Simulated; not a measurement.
Two states of CdHgPtF$_{6}$

```
F Cd Pt Hg
1.0
     5.61191   -0.00772    0.00411
    -2.81264    4.86693    0.01252
    -2.80427    1.64091    5.36538
F Cd Pt Hg
6 1 1 1
Direct
  0.25532 0.09524 0.79485
  0.91719 0.38119 0.77513
  0.63032 0.73609 0.80359
  0.75512 0.91212 0.21122
  0.08474 0.61035 0.21325
  0.36102 0.24974 0.20542
  0.49869 0.50242 0.49657
  0.99279 0.99799 0.00183
  0.67888 0.32208 0.07423
```

Level: PBE; 420 eV; 4×4×4 (shifted by 0.5, 0, 0.5 steps) mesh; gaussian occupations (width 0.1167 eV); the program, fixed geometry. The cell carries a charge of -1 e on a uniform background.

State A: Pt8 up (collinear spin). State B: no moments (no spin polarisation).

**Question.** Compare the two self-consistent states.

**Answer.** State A is lower by 14.6 meV an atom at zero smearing; in free energy at this smearing B lies +12.6 meV an atom from A.

| state | free energy (meV/atom) | largest moment in a small sphere (μB) | net moment (μB/cell) | gap on mesh (eV) | pressure (GPa) | largest force (eV/Å) |
| --- | --- | --- | --- | --- | --- | --- |
| A | 0.0 | 0.71 | 1.09 | metal | n/a | 2.82 |
| B | 12.6 | 0.00 | 0.00 | metal | n/a | 2.80 |

Origin: a cell with a point defect, so it need not be a known compound. Caveats: the k mesh is coarse if the cell is a metal; atoms or cell far from equilibrium; charged cell with a uniform background; odd electron count without spin polarisation, so a magnetic state may lie lower.

Of two timed runs behind this (inputs of 9 atoms), the shorter took 22 s of wall time and the longer 66 s, on 2 threads (processor not recorded). The program was a development build.
